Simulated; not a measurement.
Level of theory: DFT PBE, scalar-relativistic, plane waves, PAW. All cells share a 420 eV cutoff and Γ-centred k meshes spaced at most about 0.3 Å⁻¹ (about 0.25 or finer for metals, 2π included). No spin polarisation.

Each guess is relaxed in cell and atoms at zero pressure, on a coarse mesh first where it starts far from rest and then on a converged one. The steps can't lower the symmetry of the start, but it can rise. Energies are static (0 K, no zero-point motion).

Two unrelaxed guesses for ZrTi₅N₆:

A. (collinear spin from parallel moments)

```
Zr Ti N
1.0
     3.28171    0.00000    0.00000
     0.00000    3.28171    0.00000
     0.00000    0.00000   13.92310
Zr Ti N
1 5 6
Direct
  0.00000 0.00000 0.50000
  0.00000 0.00000 0.83333
  0.50000 0.50000 0.00000
  0.00000 0.00000 0.16667
  0.50000 0.50000 0.33333
  0.50000 0.50000 0.66667
  0.00000 0.00000 0.00000
  0.50000 0.50000 0.16667
  0.00000 0.00000 0.33333
  0.50000 0.50000 0.50000
  0.00000 0.00000 0.66667
  0.50000 0.50000 0.83333
```

B. (collinear spin from parallel moments)

```
Zr Ti N
1.0
     5.58382    0.00000    0.00000
    -2.79191    4.83573    0.00000
     0.00000    0.00000    5.55318
Zr Ti N
1 5 6
Direct
  0.00000 0.00000 0.50000
  0.00000 0.66667 0.00000
  0.66667 0.00000 0.00000
  0.33333 0.33333 0.00000
  0.33333 0.66667 0.50000
  0.66667 0.33333 0.50000
  0.00000 0.33333 0.75000
  0.66667 0.66667 0.75000
  0.33333 0.00000 0.75000
  0.00000 0.33333 0.25000
  0.66667 0.66667 0.25000
  0.33333 0.00000 0.25000
```

Problem. Do they relax into the same structure? If not, which is lower?

Solution. No. A ends lower, by 89 meV/atom. A: P4/mmm at 12.5 Å³/atom → P4/mmm at 10.1 Å³/atom; B: P-62m at 12.5 Å³/atom → P-62m at 10.0 Å³/atom. Counting N atoms around Ti and Zr (those within 1.25 times the shortest such distance or 1.15 times the sum of covalent radii, 1.27 where that leaves under three), the end of A and the end of B both have Zr 6, Ti 6. End of A. Conventional cell: a = 3.060 Å, c = 12.937 Å. Zr has 6 N at 2.16–2.25 Å, 4 Zr at 3.06 Å and 8 Ti at 3.16 Å; around Ti on a site of symmetry 4mm lie 5 N at 2.07–2.16 Å, 1 N at 2.30 Å, 8 Ti at 2.98–3.06 Å and 4 Zr at 3.16 Å; N on a site of symmetry 4mm has 6 Ti at 2.07–2.16 Å; 5 more sites not described. End of B. Conventional cell: a = 5.174 Å, c = 5.193 Å. Zr has 6 N at 2.21 Å and 12 Ti at 2.99–3.12 Å; Ti on a site of symmetry m2m has 6 N at 2.10–2.17 Å, 10 Ti at 2.98–3.12 Å and 2 Zr at 3.12 Å; N has 5 Ti at 2.10–2.17 Å and 1 Zr at 2.21 Å; 1 more site not described.

Ends held by symmetry can be saddle points.
